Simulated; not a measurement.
Here is an unrelaxed guess for TbBe2H2.

```cif
data_structure
_symmetry_space_group_name_H-M 'P 1'
_symmetry_Int_Tables_number 1
_cell_length_a 3.6265
_cell_length_b 3.6265
_cell_length_c 4.4167
_cell_angle_alpha 90.000
_cell_angle_beta 90.000
_cell_angle_gamma 97.930
_cell_volume 57.53
loop_
_atom_site_label
_atom_site_type_symbol
_atom_site_fract_x
_atom_site_fract_y
_atom_site_fract_z
_atom_site_occupancy
Tb1 Tb 0.50000 0.50000 0.50000 1
Be1 Be 0.00000 0.50000 0.00000 1
Be2 Be 0.50000 0.00000 0.00000 1
H1 H 0.21524 0.78476 0.00000 1
H2 H 0.78476 0.21524 0.00000 1
```

Level of theory: DFT PBE, scalar-relativistic, plane waves, PAW, and for the lanthanide a 4f-in-core norm-conserving potential. Plane waves to 690 eV, a k mesh through Γ of 6×6×4 on the computed 5-atom cell and Gaussian smearing (0.10 eV); no spin polarisation.

Energies over the elements count from the elements' standard structures at the same level (H₂ as a molecule), with no fitted energy shifts.

Question: How far from equilibrium is it?

Answer: The pressure is 14.8 GPa (the mean over three directions, positive in compression), the largest force is 0.94 eV/Å, and the energy is +0.83 eV/atom against the elements. The shortest distance is 1.21 Å.

Question: How much does it gain on relaxing, and where does it end?

Answer: Relaxing gains about 0.67 eV/atom (the start's value is from the coarse mesh, so the gain is rough) in 21 ionic steps and ends at +0.16 eV/atom on the finer mesh. The symmetry stays Cmmm (No. 65). The volume per atom grows by 3.1 %, from 11.5 to 11.9 Å³. The shortest distance goes from 1.21 Å (Be–H) to 1.69 Å (Be–H). Conventional cell: a = 4.407 Å, b = 6.777 Å, c = 3.970 Å. Around Tb lie 4 H at 2.26 Å and 8 Be at 2.83 Å; Be is surrounded by 2 H at 1.69 Å, 2 Be at 2.20 Å, 4 H at 2.76–2.80 Å and 4 Tb at 2.83 Å; H is surrounded by 2 Be at 1.69 Å, 2 H at 2.16–2.25 Å and 2 Tb at 2.26 Å.

The last run used a 10×10×10 mesh for its 5-atom cell and Gaussian smearing of 0.10 eV. With hydrogen, zero-point motion can shift formation energies by some tens of meV/atom. The relaxation can't lower the symmetry of the start. A structure relaxed within its symmetry needn't be a true minimum. Another cell of TbBe2H2 relaxed alike, in P-3m1, lies 0.38 eV/atom lower, so this cell isn't the stable form at this level.

The lanthanide is trivalent by construction, without f bands, f moments or other valences. The reference runs of the other elements, and any phases without the lanthanide, used 420 eV, which shifts energies against them by under 10 meV/atom. The lanthanide's reference is the lowest of its hcp, dhcp and fcc cells.

Wall time of the runs with 5 atoms in the input, where recorded: PBE single point, 10 s; PBE cell relaxation (3 runs), 2.6 to 3.7 min each. They ran on one thread of Intel Xeon at 2.5 GHz (Skylake/Cascade Lake). Launch command: `dft run input.yaml --threads 1 --pin off --max-ram 2560MiB --backend cpu --events-out ev --progress --plain --runs-dir out`. Each time covers all that its run computed. The hosts were shared, so the times are rough. The program was a development build.
